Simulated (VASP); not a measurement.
# GeSe2 (P-3m1) in VASP: further runs

One crystal, GeSe2, is run at these levels: r2SCAN, PBE; tasks: single point.

Everything below comes from runs of VASP 6.6.1. Logs are shortened: lines on timing, memory, paths and dates and some standing lists are left out, and cuts for length are marked.

## Step 1: The cell of the first run

Symmetry: P-3m1, No. 164, trigonal system. Conventional cell: a = 3.743 Å, b = 3.743 Å, c = 6.146 Å, α = 90.00°, β = 90.00°, γ = 120.00°. Around Ge (site symmetry -3m) lie 6 Se at 2.61 Å. Se (site symmetry 3m) is surrounded by 3 Ge at 2.61 Å.

The cell was built by a generator and needn't be a form met in nature.

## Step 2: Single point, r2SCAN (biaxial_xy strain +4.0%)

Contents of POSCAR:

```
GeSe2
1.0
    3.7426112577      0.0000000000      0.0000000000
   -1.8713056288      3.2411964256      0.0000000000
    0.0000000000      0.0000000000      6.1461566117
Ge Se
1 2
Direct
    0.0000000000      0.0000000000      0.0000000000
    0.3333333333      0.6666666667      0.2377359680
    0.6666666667      0.3333333333      0.7622640320
```

Contents of INCAR.step1:

```
ALGO = Normal
EDIFF = 1E-4
ENCUT = 520
GGA = PE
ISMEAR = -1
LASPH = True
LCHARG = False
LREAL = False
LWAVE = True
NBANDS = 20
NELM = 100
PREC = Accurate
SIGMA = 0.02
```

Contents of INCAR.step2:

```
ALGO = Normal
EDIFF = 1E-7
ENCUT = 520
ISIF = 2
ISMEAR = -1
ISTART = 1
LASPH = True
LCHARG = False
LMIXTAU = True
LREAL = False
LWAVE = False
METAGGA = R2SCAN
NBANDS = 20
NELM = 100
PREC = Accurate
SIGMA = 0.02
```

Contents of KPOINTS:

```
k-points
0
Gamma
  12 12 4
```

Potentials or basis: VASP PAW PBE potentials, release 64 (Ge_d, Se).

On the command line:

```
cat potpaw_PBE.64/Ge_d/POTCAR potpaw_PBE.64/Se/POTCAR > POTCAR
cp INCAR.step1 INCAR
mpirun -np 1 vasp_std > vasp.out
cp INCAR.step2 INCAR
mpirun -np 1 vasp_std > vasp.out
```

OUTCAR:

```text
EDIFF = 1E-7
   ENCUT = 520
   ISIF = 2
   ISMEAR = -1
   ISTART = 1
   LASPH = True
   LREAL = False
   METAGGA = R2SCAN
   NELM = 100
   PREC = Accurate

 ion  position               nearest neighbor table
   1  0.000  0.000  0.000-   2 2.61   3 2.61   2 2.61   3 2.61   3 2.61   2 2.61
   2  0.333  0.667  0.238-   1 2.61   1 2.61   1 2.61
   3  0.667  0.333  0.762-   1 2.61   1 2.61   1 2.61

  LATTYP: Found a hexagonal cell.
 ALAT       =     3.7426112577
 C/A-ratio  =     1.6422107958

  Lattice vectors:

 A1 = (   3.7426112577,   0.0000000000,   0.0000000000)
 A2 = (  -1.8713056288,   3.2411964256,   0.0000000000)
 A3 = (   0.0000000000,   0.0000000000,   6.1461566117)

Analysis of symmetry for initial positions (statically):
=====================================================================
 Subroutine PRICEL returns:
 Original cell was already a primitive cell.

 Routine SETGRP: Setting up the symmetry group for a
 hexagonal supercell.

 Subroutine GETGRP returns: Found 12 space group operations
 (whereof 12 operations were pure point group operations)
 out of a pool of 24 trial point group operations.

The static configuration has the point symmetry D_3d.

Analysis of symmetry for dynamics (positions and initial velocities):
=====================================================================
 Subroutine PRICEL returns:
 Original cell was already a primitive cell.

 Routine SETGRP: Setting up the symmetry group for a
 hexagonal supercell.

 Subroutine GETGRP returns: Found 12 space group operations
 (whereof 12 operations were pure point group operations)
 out of a pool of 24 trial point group operations.

The dynamic configuration has the point symmetry D_3d.

 Subroutine INISYM returns: Found 12 space group operations
 (whereof 12 operations are pure point group operations),
 and found     1 'primitive' translations

----------------------------------------------------------------------------------------

                                     Primitive cell

  volume of cell :      74.5562

  direct lattice vectors                    reciprocal lattice vectors
     3.742611258  0.000000000  0.000000000     0.267193126  0.154264023  0.000000000
    -1.871305629  3.241196426  0.000000000     0.000000000  0.308528046  0.000000000
     0.000000000  0.000000000  6.146156612     0.000000000  0.000000000  0.162703306

  length of vectors
     3.742611258  3.742611258  6.146156612     0.308528046  0.308528046  0.162703306

  position of ions in fractional coordinates (direct lattice)
     0.000000000  0.000000000  0.000000000
     0.333333333  0.666666667  0.237735968
     0.666666667  0.333333333  0.762264032

  ion indices of the primitive-cell ions
   primitive index   ion index
                 1           1
                 2           2
                 3           3

----------------------------------------------------------------------------------------

 KPOINTS: k-points

Automatic generation of k-mesh.
 Grid dimensions read from file:
 generate k-points for:   12   12    4

 Generating k-lattice:

  Cartesian coordinates                     Fractional coordinates (reciprocal lattice)
     0.022266094  0.012855335  0.000000000     0.083333333  0.000000000  0.000000000
     0.000000000  0.025710671  0.000000000     0.000000000  0.083333333  0.000000000
     0.000000000  0.000000000  0.040675827     0.000000000  0.000000000  0.250000000

  Length of vectors
     0.025710671  0.025710671  0.040675827

  Shift w.r.t. Gamma in fractional coordinates (k-lattice)
     0.000000000  0.000000000  0.000000000

 Subroutine IBZKPT returns following result:
 ===========================================

 Found     69 irreducible k-points:

 Following reciprocal coordinates:
            Coordinates               Weight
  0.000000  0.000000  0.000000      1.000000
  0.083333  0.000000  0.000000      6.000000
  0.166667  0.000000  0.000000      6.000000
  0.250000  0.000000  0.000000      6.000000
  0.333333  0.000000  0.000000      6.000000
  0.416667 -0.000000  0.000000      6.000000
[... 16 lines left out ...]
  0.166667  0.000000  0.250000      6.000000
  0.000000  0.166667  0.250000      6.000000
 [... further k-points ...]
   k-points           NKPTS =     69   k-points in BZ     NKDIM =     69   number of bands    NBANDS=     20
   number of dos      NEDOS =    301   number of ions     NIONS =      3
   total plane-waves  NPLWV =  37632
   dimension x,y,z NGX =    28 NGY =   28 NGZ =   48
   dimension x,y,z NGXF=    56 NGYF=   56 NGZF=   96
   ions per type =               1   2
   NGX,Y,Z   is equivalent  to a cutoff of  12.44, 12.44, 12.98 a.u.
   NGXF,Y,Z  is equivalent  to a cutoff of  24.88, 24.88, 25.97 a.u.
 SYSTEM =  unknown system
   PREC   = accura    normal or accurate (medium, high low for compatibility)
   ISTART =      1    job   : 0-new  1-cont  2-samecut
   ICHARG =      0    charge: 1-file 2-atom 10-const
   ISPIN  =      1    spin polarized calculation?
   LNONCOLLINEAR =      F non collinear calculations
   LSORBIT =      F    spin-orbit coupling
   LASPH  =      T    aspherical Exc in radial PAW
   ENCUT  =  520.0 eV  38.22 Ry    6.18 a.u.   6.96  6.96 11.43*2*pi/ulx,y,z
   NELM   =    100;   NELMIN=  2; NELMDL=  0     # of ELM steps
   EDIFF  = 0.1E-06   stopping-criterion for ELM
   LREAL  =      F    real-space projection
   EDIFFG = 0.1E-05   stopping-criterion for IOM
   NSW    =      0    number of steps for IOM
   IBRION =     -1    ionic relax: 0-MD 1-quasi-New 2-CG
   NFREE  =      0    steps in history (QN), initial steepest desc. (CG)
   ISIF   =      2    stress and relaxation
   ISYM   =      2    0-nonsym 1-usesym 2-fastsym
   POTIM  = 0.5000    time-step for ionic-motion
   TEBEG  =    0.0;   TEEND  =   0.0 temperature during run
   PSTRESS=    0.0 pullay stress
   NELECT =      26.0000    total number of electrons
   NUPDOWN=      -1.0000    fix difference up-down
   EMIN   =  10.00;   EMAX   =-10.00  energy-range for DOS
   EFERMI =   0.00;   METHOD = LEGACY
   ISMEAR =    -1;   SIGMA  =   0.02  broadening in eV -4-tet -1-fermi 0-gaus
   EFERMI_NEDOS =   21; number of points for ismear=-14 and -15
   IALGO  =     38    algorithm
   IMIX   =      4    mixing-type and parameters
     AMIX     =   0.40;   BMIX     =  1.00
     AMIX_MAG =   1.60;   BMIX_MAG =  1.00
  volume/ion in A,a.u.               =      24.85       167.71
  Fermi-wavevector in a.u.,A,eV,Ry     =   1.152315  2.177560 18.066236  1.327831
  Thomas-Fermi vector in A             =   2.288967
   LORBIT       =      0    0 simple, 1 ext, 2 COOP (PROOUT), +10 PAW based schemes
   METAGGA = R2SCAN    functional components
   LHFCALC =     F    Hartree Fock is set to
   AEXX    =    0.0000 exact exchange contribution
   IVDW    =     0    specifies the selected vdW correction
   LEPSILON=     F    determine dielectric tensor
   LRPA    =     F    only Hartree local field effects (RPA)
 non-spin polarized calculation
  energy-cutoff  :      520.00
  volume of cell :       74.56
 maximum number of plane-waves:      2020
   NGX = 13   NGY = 13   NGZ = 23

 number of electron      26.0000014 magnetization

 Free energy of the ion-electron system (eV)
  ---------------------------------------------------
  ext. energy  EPLUGINS =         0.00000000
  ---------------------------------------------------
  free energy    TOTEN  =       -42.88037824 eV

  energy without entropy =      -42.88033290  energy(sigma->0) =      -42.88035557

 E-fermi :   2.7909     XC(G=0):  -9.8973

 val. band max:        2.6868095525   @ k =   0.0833   0.0833   0.0000
 cond. band min:       2.8927539320   @ k =   0.5000   0.0000   0.2500
 fundamental gap:      0.2059443796
 Fermi energy:         2.7908777382

 k-point     1 :       0.0000    0.0000    0.0000
  band No.  band energies     occupation
      1     -22.7848      2.00000
      2     -22.7848      2.00000
      3     -22.7611      2.00000
      4     -22.7594      2.00000
      5     -22.7593      2.00000
      6     -12.1670      2.00000
[... 12 lines left out ...]
     19      12.0952      0.00000
     20      12.0952      0.00000

 k-point     2 :       0.0833    0.0000    0.0000
  band No.  band energies     occupation
      1     -22.7857      2.00000
      2     -22.7844      2.00000
      3     -22.7607      2.00000
      4     -22.7595      2.00000
      5     -22.7590      2.00000
      6     -12.0889      2.00000
[... 12 lines left out ...]
     19      11.4285      0.00000
     20      12.2536      0.00000

 k-point     3 :       0.1667    0.0000    0.0000
  band No.  band energies     occupation
      1     -22.7881      2.00000
      2     -22.7833      2.00000
      3     -22.7607      2.00000
      4     -22.7588      2.00000
      5     -22.7581      2.00000
      6     -11.8587      2.00000
[... 12 lines left out ...]
     19      11.6044      0.00000
     20      12.5887      0.00000

 k-point     4 :       0.2500    0.0000    0.0000
  band No.  band energies     occupation
      1     -22.7915      2.00000
      2     -22.7821      2.00000
      3     -22.7616      2.00000
      4     -22.7568      2.00000
      5     -22.7567      2.00000
      6     -11.4911      2.00000
[... 12 lines left out ...]
     19      11.7618      0.00000
     20      12.8671      0.00000

 k-point     5 :       0.3333    0.0000    0.0000
  band No.  band energies     occupation
      1     -22.7950      2.00000
      2     -22.7812      2.00000
      3     -22.7626      2.00000
      4     -22.7549      2.00000
      5     -22.7546      2.00000
      6     -11.0191      2.00000
[... 12 lines left out ...]
     19      12.6053      0.00000
     20      13.0693      0.00000
[... 353 lines left out ...]
      6     -12.0278      2.00000
[... 12 lines left out ...]
     19      11.7119      0.00000
     20      12.1497      0.00000

 k-point    22 :       0.0000    0.0833    0.2500
  band No.  band energies     occupation
      1     -22.7856      2.00000
      2     -22.7844      2.00000
      3     -22.7607      2.00000
      4     -22.7595      2.00000
      5     -22.7590      2.00000
      6     -12.0279      2.00000
[... 12 lines left out ...]
     19      11.7577      0.00000
     20      11.9421      0.00000

 k-point    23 :       0.1667    0.0000    0.2500
  band No.  band energies     occupation
      1     -22.7881      2.00000
      2     -22.7833      2.00000
      3     -22.7607      2.00000
      4     -22.7588      2.00000
      5     -22.7581      2.00000
      6     -11.7983      2.00000
[... 12 lines left out ...]
     19      11.6196      0.00000
     20      12.6802      0.00000

 k-point    24 :       0.0000    0.1667    0.2500
  band No.  band energies     occupation
      1     -22.7881      2.00000
      2     -22.7833      2.00000
      3     -22.7607      2.00000
      4     -22.7588      2.00000
      5     -22.7581      2.00000
      6     -11.7990      2.00000
[... 12 lines left out ...]
     19      11.5700      0.00000
     20      12.3182      0.00000

 [... further k-points ...]

------------------------ aborting loop because EDIFF is reached ----------------------------------------

  FORCE on cell =-STRESS in cart. coord.  units (eV):
  Direction    XX          YY          ZZ          XY          YZ          ZX
  --------------------------------------------------------------------------------------
  -------------------------------------------------------------------------------------
  Total       -2.2686108     -2.2686108     -0.0451518     -0.0000000     -0.0000000      0.0000000
  in kB      -48.7513760    -48.7513760     -0.9702918     -0.0000000     -0.0000000      0.0000000
  external PRESSURE =     -32.8243479 kB  Pullay stress =       0.0000000 kB

 VOLUME and BASIS-vectors are now :
 -----------------------------------------------------------------------------
  energy-cutoff  :      520.00
  volume of cell :       74.56
      direct lattice vectors                 reciprocal lattice vectors
     3.742611258  0.000000000  0.000000000     0.267193126  0.154264023  0.000000000
    -1.871305629  3.241196426  0.000000000     0.000000000  0.308528046  0.000000000
     0.000000000  0.000000000  6.146156612     0.000000000  0.000000000  0.162703306

 POSITION                                       TOTAL-FORCE (eV/Angst)
 -----------------------------------------------------------------------------------
      0.00000      0.00000      0.00000        -0.000000      0.000000      0.000000
     -0.00000      2.16080      1.46116         0.000000     -0.000000     -0.034131
      1.87131      1.08040      4.68499        -0.000000      0.000000      0.034131
 -----------------------------------------------------------------------------------
    total drift:                               -0.000000     -0.000000      0.000000

  FREE ENERGIE OF THE ION-ELECTRON SYSTEM (eV)
  ---------------------------------------------------
  free  energy   TOTEN  =       -42.8803782357 eV

  energy  without entropy=      -42.8803328977  energy(sigma->0) =      -42.88035557
```

Run time: 5 min. Hardware: 1 thread of Intel Xeon Platinum 8488C (Sapphire Rapids), shared host; peak memory 0.26 GiB.

What came out:

| Item | Value |
| --- | --- |
| Free energy | -42.8804 eV |
| Pressure | -3.3 GPa |
| Largest force | 0.034 eV/Å |
| Band gap on the k mesh | 0.21 eV, indirect (least direct gap 0.59 eV) |

Forces on the atoms (eV/Å):
```
Ge   0.000  0.000  0.000
Se   0.000  0.000 -0.034
Se   0.000  0.000  0.034
```

Levels at points of the mesh, in eV from the valence-band top:
```csv
k point,band 11,band 12,band 13,band 14,band 15,band 16
"(0.00, 0.00, 0.00)",-0.50,-0.50,-0.05,0.54,3.19,4.25
"(0.50, 0.00, 0.00)",-2.98,-1.23,-0.42,0.50,4.02,5.44
"(0.00, 0.00, 0.50)",-0.95,-0.39,-0.39,1.69,3.07,4.02
"(0.50, 0.00, 0.50)",-2.17,-0.95,-0.73,0.29,4.67,5.03
```

Caveat: the PAW data sets were made with another functional, which shifts forces and pressure a little. A k mesh can miss the band edges.

## Step 3: Single point, PBE (biaxial_xy strain +4.0%)

Contents of INCAR:

```
PREC = Accurate ; ENCUT = 520
EDIFF = 1E-6 ; ISMEAR = -1
SIGMA = 0.02 ; LREAL = F
LASPH = T ; NELM = 100
ALGO = Normal ; ISIF = 2
LWAVE = F ; LCHARG = F
GGA = PE ; NBANDS = 20
```

Contents of KPOINTS:

```
Automatic mesh
0
Gamma
  12 12 4
```

POSCAR is that of step 2.

Potentials or basis: VASP PAW PBE potentials, release 64 (Ge_d, Se).

On the command line:

```
cat potpaw_PBE.64/Ge_d/POTCAR potpaw_PBE.64/Se/POTCAR > POTCAR
mpirun -np 1 vasp_std > vasp.out
```

Run time: 63 s. Hardware: 1 thread of Intel Xeon Platinum 8488C (Sapphire Rapids), shared host; peak memory 0.25 GiB.

Results (log left out):

```
Free energy            : -11.8385 eV
Pressure               : -1.1 GPa
Largest force          : 0.233 eV/Å
Band gap on the k mesh : none (metal or under the smearing width)
```

Forces on the atoms (eV/Å):
```
Ge   0.000  0.000  0.000
Se   0.000  0.000  0.233
Se   0.000  0.000 -0.233
```

Stress tensor (GPa, compression positive):
```
-2.53  0.00  0.00
 0.00 -2.53  0.00
 0.00  0.00  1.71
```

Levels at points of the mesh, in eV from the Fermi level:
| k point | band 10 | band 11 | band 12 | band 13 | band 14 | band 15 | band 16 | band 17 |
| --- | --- | --- | --- | --- | --- | --- | --- | --- |
| (0.00, 0.00, 0.00) | -0.85 | -0.48 | -0.48 | -0.05 | 0.22 | 2.76 | 3.95 | 3.95 |
| (0.50, 0.00, 0.00) | -2.92 | -2.89 | -1.26 | -0.41 | 0.32 | 3.59 | 5.06 | 5.58 |
| (0.00, 0.00, 0.50) | -0.90 | -0.90 | -0.37 | -0.37 | 1.40 | 2.63 | 3.72 | 3.72 |
| (0.50, 0.00, 0.50) | -2.78 | -2.14 | -0.98 | -0.71 | 0.11 | 4.27 | 4.57 | 5.74 |

Caveat: this functional lacks dispersion, which binds the layers, so the pressure and a relaxed spacing across them are unreliable.
